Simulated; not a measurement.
# Two states of Sr2Ni2O3

```yaml
crystal:
  lattice:
    - [3.56683, 0.00830, 0.00772]
    - [1.76446, -8.18792, -0.01827]
    - [-0.00844, -0.01059, -3.92877]
  atoms:
    - { symbol: Sr, position: [0.31767, 0.34417, 0.74964] }
    - { symbol: Sr, position: [0.64470, 0.65788, 0.26418] }
    - { symbol: Ni, position: [0.09144, 0.87782, 0.73294] }
    - { symbol: Ni, position: [0.89910, 0.09743, 0.20326] }
    - { symbol: O, position: [0.96386, 0.10212, 0.75204] }
    - { symbol: O, position: [0.09175, 0.89460, 0.21270] }
    - { symbol: O, position: [0.79783, 0.34353, 0.27662] }
```

Level: PBE, with U = 5.07 eV and J = 0.74 eV on Ni d (all-electron-ortho-atomic projectors); 420 eV; 5×3×5 Γ-centred mesh; fermi-dirac occupations (width 0.1 eV); the program, fixed geometry.

State A: no moments (no spin polarisation). State B: Ni3 up (collinear spin).

Which state is lower, and how do they differ?

State B is lower by 81.9 meV an atom at zero smearing.

```tsv
state	free energy (meV/atom)	largest moment in a small sphere (μB)	net moment (μB/cell)	gap on mesh (eV)	pressure (GPa)	largest force (eV/Å)
A	81.5	0.00	0.00	metal	2.3	4.67
B	0.0	0.72	0.42	metal	6.0	5.24
```

Origin: a cell with a point defect, so it need not be a known compound. Caveats: another magnetic order, which this cell may not hold, can open a gap; the k mesh is coarse if the cell is a metal; atoms or cell far from equilibrium.

Time and hardware: of two timed runs behind this (inputs of 7 atoms), the shorter took 20 s of wall time and the longer 62 s, on one thread (processor not recorded). The program was a development build.
